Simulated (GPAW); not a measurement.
Input of a GPAW 26.7.0 run:

Contents of run.py:

```python
from ase.filters import FrechetCellFilter
from ase.io import read, write
from ase.optimize import BFGS
from ase.units import GPa
from gpaw import GPAW, PW

atoms = read('POSCAR')

calc = GPAW(mode=PW(800),
            xc='PBE',
            kpts={'size': (6, 6, 4), 'gamma': True},
            occupations={'name': 'fermi-dirac', 'width': 0.05},
            nbands=33,
            convergence={'density': 1e-05, 'forces': 0.0001},
            maxiter=150,
            txt='gpaw.txt')
atoms.calc = calc
opt = BFGS(FrechetCellFilter(atoms, scalar_pressure=20 * GPa), trajectory='relax.traj', logfile='-')
done = opt.run(fmax=0.02, steps=60)
calc.write('gs.gpw')
write('result.traj', atoms)
print('Converged:', done)
print('Cell:', atoms.cell.cellpar().round(4))
print('Volume:', round(atoms.get_volume(), 4))
print(atoms.get_scaled_positions().round(5))
```

The input POSCAR:

```
CuO
1.0
    3.1795331014      0.0000000000      0.0000000000
   -1.5897665507      2.7535564380      0.0000000000
    0.0000000000      0.0000000000      4.4314907300
Cu O
2 2
Direct
    0.0000000000      0.0000000000      0.0000000000
    0.0000000000      0.0000000000      0.5000000000
    0.3333333333      0.6666666667      0.2500000000
    0.6666666667      0.3333333333      0.7500000000
```

Potentials or basis: GPAW PAW data sets (gpaw-data 1.2.1), pw.

The run is started by

```console
$ OMP_NUM_THREADS=1 python run.py
```

Problem. What does it give for the space group after relaxing (to 0.05 Å)?

Solution. P6_3/mmc (No. 194).

Problem. What does it give for the relaxed cell?

Solution. a = 2.852 Å, b = 2.852 Å, c = 5.038 Å, α = 90.00°, β = 90.00°, γ = 120.00°.

Step by step:
| step | energy change (eV) | largest force (eV/Å) | pressure (GPa) | volume (Å³) |
| --- | --- | --- | --- | --- |
| 1 | 0.0000 | 0.0000 | 7.57 | 38.80 |
| 2 | -0.0607 | 0.0000 | 8.71 | 38.49 |
| 3 | -0.3342 | 0.0000 | 20.14 | 36.10 |
| 4 | -0.2894 | 0.0000 | 31.16 | 34.44 |
| 5 | -0.3089 | 0.0000 | 31.03 | 34.39 |
| 6 | -0.4325 | 0.0001 | 25.49 | 34.85 |
| 7 | -0.4997 | 0.0001 | 21.71 | 35.29 |
| 8 | -0.5286 | 0.0001 | 20.18 | 35.50 |

Caveat: the k mesh is coarse (spacing up to 0.38 Å⁻¹), so the values aren't converged; with this Cu data set, volumes or pressures lay over 1.5 % or 2 GPa off other programs in two to four cells of ten; the real-space grid changes only in steps as the cell moves; the run has no spin polarisation.

Run time: a run of the PBE cell relaxation behind this (4 atoms in its input) took 4 min of wall time on one thread of Arm Neoverse V1. The host was shared with other jobs, which can slow a run.
